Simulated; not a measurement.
Computed with DFT PBE, scalar-relativistic, plane waves, PAW, and for the lanthanide a 4f-in-core norm-conserving potential. Settings: cutoff 690 eV, Γ-centred meshes spaced at most about 0.3 Å⁻¹, and about 0.25 Å⁻¹ or finer for metals (2π included), Gaussian smearing. No spin polarisation.

Temperature and zero-point effects are left out.

Compare these two cells of Tm3BF, each relaxed at this level.

1.

```yaml
crystal:
  lattice:
    - [4.93196, 0.00000, 0.00000]
    - [0.00000, 4.93196, 0.00000]
    - [0.00000, 0.00000, 4.93196]
  atoms:
    - { symbol: Tm, position: [0.00000, 0.50000, 0.50000] }
    - { symbol: Tm, position: [0.50000, 0.00000, 0.50000] }
    - { symbol: Tm, position: [0.50000, 0.50000, 0.00000] }
    - { symbol: B, position: [0.50000, 0.50000, 0.50000] }
    - { symbol: F, position: [0.00000, 0.00000, 0.00000] }
```

2.

```yaml
crystal:
  lattice:
    - [4.54657, 0.00000, 0.00000]
    - [0.00000, 4.54657, 0.00000]
    - [0.00000, 0.00000, 4.54657]
  atoms:
    - { symbol: Tm, position: [0.50000, 0.00000, 0.00000] }
    - { symbol: Tm, position: [0.00000, 0.50000, 0.00000] }
    - { symbol: Tm, position: [0.00000, 0.00000, 0.50000] }
    - { symbol: B, position: [0.50000, 0.50000, 0.50000] }
    - { symbol: F, position: [0.00000, 0.00000, 0.00000] }
```

Question: Which placement of the atoms is lower in energy, and by how much?

Answer: Cell 1 is lower, by 40 meV/atom. The two share one framework of sites and differ in which element sits where. Cell 1 has the antiperovskite type, space group Pm-3m (No. 221), 24.0 Å³/atom and no gap on its mesh; cell 2 has the antiperovskite type, space group Pm-3m (No. 221), 18.8 Å³/atom and no gap. Counting B or Tm atoms around F (for each partner element, those within 1.25 times its shortest distance or 1.15 times the sum of covalent radii, where it is the nearest in units of that sum or under 1.3; the shortest distance is added where it exceeds 1.18 times the sum of covalent radii), cell 1 has F 12 from 3.5 Å and cell 2 has F 6. The lower one is the more open, so pressure narrows the difference. In cell 1, around Tm lie 2 B at 2.47 Å, 4 F at 3.49 Å and 8 Tm at 3.49 Å; B is surrounded by 6 Tm at 2.47 Å; around F lie 12 Tm at 3.49 Å (long against the sum of covalent radii). In cell 2, Tm is surrounded by 2 F at 2.27 Å, 4 B at 3.21 Å and 8 Tm at 3.21 Å; B is surrounded by 12 Tm at 3.21 Å; around F lie 6 Tm at 2.27 Å. Both come from invented guesses. The lowest form computed isn't among them: it has space group P4/mmm (No. 123), 24.4 Å³/atom and lies 0.53 eV/atom below the best shown.

The lanthanide is trivalent by construction, without f bands, f moments or other valences.
